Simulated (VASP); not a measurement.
# Ag: convergence, equation of state

Ag, Fm-3m (no. 225), 1 atom in the cell. Rev-vdW-DF2; PAW potentials Ag (PBE set). VASP 6.6.1.

Wanted: equilibrium volume within 0.2 %; bulk modulus within 1 %.

What the run is for: equation of state.

The series start from Plane-wave cutoff (eV): 320; Smearing width (eV): 0.1; k-point mesh: 15 × 15 × 15; Volumes: 5 from 0.92 to 1.08; Precision mode (PREC): Accurate; Aspherical gradient terms in the spheres (LASPH): yes; Start of each volume: each volume from scratch. Each series keeps the choices made before it, and each single choice may use up half of a tolerance. Times cover all steps of a run.

## Plane-wave cutoff (eV)

| Plane-wave cutoff (eV) | Equilibrium volume (Å³/atom) | Bulk modulus (GPa) | Time (s) |
|---|---|---|---|
| 200 | 16.71 | 131.4 | 26 |
| 250 | 17.2 | 102.1 | 36 |
| 290 | 17.18 | 104.6 | 38 |
| 320 | 17.17 | 104.7 | 67 |
| 380 | 17.18 | 104.5 | 79 |
| 440 | 17.18 | 104.3 | 84 |
| 520 | 17.18 | 104.3 | 129 |
| 620 (reference) | 17.18 | 104.2 | 117 |

Chosen: 290, the loosest value from which every tighter one stays within half of the tolerance.

## Smearing width (eV)

| Smearing width (eV) | Equilibrium volume (Å³/atom) | Bulk modulus (GPa) | Time (s) |
|---|---|---|---|
| 0.4 | 17.18 | 103.8 | 34 |
| 0.3 | 17.18 | 103.7 | 35 |
| 0.2 | 17.18 | 104.1 | 35 |
| 0.15 | 17.18 | 104.5 | 33 |
| 0.1 | 17.18 | 104.6 | 38 |
| 0.05 (reference) | 17.18 | 104.8 | 35 |

Chosen: 0.15.

These runs use the 15 × 15 × 15 mesh, and narrower widths need denser meshes.

## k-point mesh

| k-point mesh | Equilibrium volume (Å³/atom) | Bulk modulus (GPa) | Time (s) |
|---|---|---|---|
| 5 × 5 × 5 | 17.05 | 109.2 | 26 |
| 6 × 6 × 6 | 17.31 | 98.27 | 28 |
| 8 × 8 × 8 | 17.28 | 100.9 | 28 |
| 10 × 10 × 10 | 17.25 | 104.4 | 29 |
| 13 × 13 × 13 | 17.15 | 104.5 | 34 |
| 15 × 15 × 15 | 17.18 | 104.5 | 33 |
| 18 × 18 × 18 | 17.19 | 105.6 | 45 |
| 22 × 22 × 22 (reference) | 17.2 | 105.1 | 59 |

Chosen: 18 × 18 × 18.

## Volumes

| Volumes | Equilibrium volume (Å³/atom) | Bulk modulus (GPa) | Time (s) |
|---|---|---|---|
| 5 from 0.88 to 1.12 | 17.19 | 105.3 | 54 |
| 5 from 0.92 to 1.08 | 17.19 | 105.6 | 45 |
| 7 from 0.91 to 1.09 (reference) | 17.19 | 105.5 | 65 |

Chosen: 5 from 0.88 to 1.12.

## Precision mode (PREC)

| Precision mode (PREC) | Equilibrium volume (Å³/atom) | Bulk modulus (GPa) | Time (s) |
|---|---|---|---|
| SingleN | 17.36 | 95.5 | 20 |
| Normal | 17.21 | 104.2 | 25 |
| Accurate (reference) | 17.19 | 105.3 | 54 |

Chosen: Accurate; the one before it in the list is off by more than half of the tolerance.

## Aspherical gradient terms in the spheres (LASPH)

| Aspherical gradient terms in the spheres (LASPH) | Equilibrium volume (Å³/atom) | Bulk modulus (GPa) | Time (s) |
|---|---|---|---|
| yes | 17.19 | 105.3 | 54 |
| no | 17.19 | 105.3 | 47 |

Chosen: yes; no other choice that stays within half of the tolerance saves 30 % of the time.

## Start of each volume

| Start of each volume | Equilibrium volume (Å³/atom) | Bulk modulus (GPa) | Time (s) |
|---|---|---|---|
| each volume from scratch | 17.19 | 105.3 | 54 |
| orbitals of the volume before (WAVECAR) | 17.19 | 105.3 | 40 |

Chosen: each volume from scratch.

## All choices together

| Input | Equilibrium volume (Å³/atom) | Bulk modulus (GPa) | Time (s) |
|---|---|---|---|
| the program's defaults (naive) | 17.36 | 95.58 | 13 |
| chosen settings | 17.19 | 105.3 | 54 |
| reference settings throughout | 17.2 | 104.5 | 255 |

The tolerance is met.

## The input

INCAR:
```
AGGAC = 0.0 ; ALGO = Normal
EDIFF = 1E-7 ; ENCUT = 290
GGA = MK ; GGA_COMPAT = False
ISIF = 2 ; ISMEAR = 1
LASPH = True ; LCHARG = False
LREAL = False ; LUSE_VDW = True
LWAVE = False ; NELM = 120
NSW = 0 ; PARAM1 = 0.1234
PARAM2 = 0.711357 ; PREC = Accurate
SIGMA = 0.15 ; ZAB_VDW = -1.8867
```

KPOINTS:
```
Automatic mesh
0
Gamma
  18 18 18
  0 0 0
```

POSCAR.step1:
```
Ag
1.0
    0.0000000000      1.9575345826      1.9575345826
    1.9575345826      0.0000000000      1.9575345826
    1.9575345826      1.9575345826      0.0000000000
Ag
1
Direct
    0.0000000000      0.0000000000      0.0000000000
```

POSCAR.step2:
```
Ag
1.0
    0.0000000000      2.0010495236      2.0010495236
    2.0010495236      0.0000000000      2.0010495236
    2.0010495236      2.0010495236      0.0000000000
Ag
1
Direct
    0.0000000000      0.0000000000      0.0000000000
```

POSCAR.step3:
```
Ag
1.0
    0.0000000000      2.0427500000      2.0427500000
    2.0427500000      0.0000000000      2.0427500000
    2.0427500000      2.0427500000      0.0000000000
Ag
1
Direct
    0.0000000000      0.0000000000      0.0000000000
```

POSCAR.step4:
```
Ag
1.0
    0.0000000000      2.0828140930      2.0828140930
    2.0828140930      0.0000000000      2.0828140930
    2.0828140930      2.0828140930      0.0000000000
Ag
1
Direct
    0.0000000000      0.0000000000      0.0000000000
```

POSCAR.step5:
```
Ag
1.0
    0.0000000000      2.1213934653      2.1213934653
    2.1213934653      0.0000000000      2.1213934653
    2.1213934653      2.1213934653      0.0000000000
Ag
1
Direct
    0.0000000000      0.0000000000      0.0000000000
```

Commands (each step's output is kept before the next begins):
```
cat potpaw_PBE.64/Ag/POTCAR > POTCAR
cp POSCAR.step1 POSCAR
mpirun -np 1 vasp_std > vasp.out
cp POSCAR.step2 POSCAR
mpirun -np 1 vasp_std > vasp.out
cp POSCAR.step3 POSCAR
mpirun -np 1 vasp_std > vasp.out
cp POSCAR.step4 POSCAR
mpirun -np 1 vasp_std > vasp.out
cp POSCAR.step5 POSCAR
mpirun -np 1 vasp_std > vasp.out
```

The chosen input took VASP 6.6.1 54 s on 1 core (Intel Xeon Platinum 8488C (Sapphire Rapids)), a shared host.

## An input that fails: cutoff far too low, on coarse grids (PREC = Low)

It runs to its end, but against the unchanged starting input it is off by 5.7 % in the equilibrium volume, 622 % in the bulk modulus.

Changes against the starting input:
```
(all steps)
- PREC = Accurate
- NELM = 120
- ENCUT = 320
+ PREC = Low
+ NELM = 69
+ ENCUT = 150
```
